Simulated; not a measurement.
The calculation used DFT PBE, scalar-relativistic, plane waves, PAW. All cells share a 420 eV cutoff and Γ-centred k meshes spaced at most about 0.3 Å⁻¹ (about 0.25 or finer for metals, 2π included). Spin is collinear in cells that carry moments; the others ran without spin or lost their moments.

Each guess is relaxed in cell and atoms at zero pressure, on a coarse mesh first where it starts far from rest and then on a converged one. The steps can't lower the symmetry of the start, but it can rise. Energies are static (0 K, no zero-point motion).

Two unrelaxed guesses for Cd3NiO:

A. (collinear spin from parallel moments)

```
Cd Ni O
1.0
     4.47956    0.00000    0.00000
     0.00000    4.47956    0.00000
     0.00000    0.00000    4.47956
Cd Ni O
3 1 1
Direct
  0.00000 0.50000 0.50000
  0.50000 0.50000 0.00000
  0.50000 0.00000 0.50000
  0.50000 0.50000 0.50000
  0.00000 0.00000 0.00000
```

B. (collinear spin from parallel moments)

```
Cd Ni O
1.0
     4.45806    0.00000    0.00000
    -2.22903    3.86079    0.00000
     0.00000    0.00000    6.38688
Cd Ni O
3 1 1
Direct
  0.50000 0.00000 0.50000
  0.00000 0.50000 0.50000
  0.50000 0.50000 0.50000
  0.00000 0.00000 0.50000
  0.00000 0.00000 0.00000
```

Question: Do they relax into the same structure? If not, which is lower?

Answer: No. B ends lower, by 0.72 eV/atom. A: Pm-3m at 18.0 Å³/atom → Pm-3m (antiperovskite type) at 23.0 Å³/atom; B: P6/mmm at 22.0 Å³/atom → P6/mmm at 20.4 Å³/atom. Counting Cd or Ni atoms around O (for each partner element, those within 1.25 times its shortest distance or 1.15 times the sum of covalent radii, where it is the nearest in units of that sum or under 1.3; the shortest distance is added where it is long for a bond), the end of A has O 12 from 3.4 Å and the end of B has O 2. End of A. Conventional cell: a = 4.866 Å. Cd has 2 Ni at 2.43 Å, 4 O at 3.44 Å and 8 Cd at 3.44 Å; Ni has 6 Cd at 2.43 Å; around O lie 12 Cd at 3.44 Å (long contacts). End of B. Conventional cell: a = 5.832 Å, c = 3.462 Å. Cd is surrounded by 4 Cd at 2.92 Å, 2 Ni at 2.92 Å, 4 O at 3.39 Å and 2 Cd at 3.46 Å; around Ni lie 2 O at 1.73 Å and 6 Cd at 2.92 Å; O is surrounded by 2 Ni at 1.73 Å and 12 Cd at 3.39 Å.

Ends held by symmetry can be saddle points. No Hubbard U is applied to the 3d shell of Ni. The magnetic state reached may not be the lowest. Some candidate types were left out of the draw beforehand, so a known form may be missing.
